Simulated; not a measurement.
**TlCl (CsCl type): gap against strain (isotropic on every length)**

TlCl built on the CsCl prototype, relaxed with r2SCAN, then strained (isotropic on every length; changes of length per length, axes as in the cell below) with the atoms relaxed again within the symmetry that is left. Space group Pm-3m (No. 221), cubic; conventional cell a = 3.839 Å, 28.29 Å³ an atom. Tl is surrounded by 8 Cl at 3.32 Å; Cl is surrounded by 8 Tl at 3.32 Å. No spin polarisation and no zero-point or thermal motion.

```
CELL_PARAMETERS angstrom
3.83883 0.00000 0.00000
0.00000 3.83883 0.00000
0.00000 0.00000 3.83883
ATOMIC_POSITIONS crystal
Tl 0.00000 0.00000 0.00000
Cl 0.50000 0.50000 0.50000
```

Gaps are the least over each mesh (PBE 6×6×6, r2SCAN 6×6×6, HSE06 4×4×4 when unstrained) and the special points, which keep their unstrained names; stress is the change from the unstrained cell, compression positive.

```tsv
strain (%)	gap, PBE (eV)	gap, r2SCAN (eV)	gap, HSE06 (eV)	edges, HSE06	mean stress, r2SCAN (GPa)	energy rise, r2SCAN (meV/atom)
-3.52	1.786	2.217	2.491	X	+3.96	31.9
-1.31	1.981	2.408	2.723	X	+1.23	4.0
0.0	2.084	2.508	2.848	X	0.00	0.0
```

**Question.** Estimate the row for a strain of -0.35 %.

**Answer.**
```tsv
strain (%)	gap, PBE (eV)	gap, r2SCAN (eV)	gap, HSE06 (eV)	edges, HSE06	mean stress, r2SCAN (GPa)	energy rise, r2SCAN (meV/atom)
-0.35	2.058	2.482	2.815	X	+0.30	0.3
```

Spin-orbit coupling is left out; in compounds of Pb, Bi, Tl or Hg it can lower a gap by up to about 1 eV, split its edges or invert the bands.

The meshes of the hybrids are coarse, so their gaps aren't converged to the digits shown.

Time and hardware: 14 timed runs behind this (inputs of 2 atoms) took 0.63 to 45 s of wall time each (median 3.2 s), on 2 to 4 threads of Arm Neoverse V1 or Intel Xeon Platinum 8488C (Sapphire Rapids), where recorded. Among them: PBE band structure, 1.1 s on 2 threads; HSE06 single point (4 runs), 11 to 45 s each on 2 to 4 threads. This isn't a like-for-like benchmark. Some hosts were shared, so the times are rough. The program was a development build.
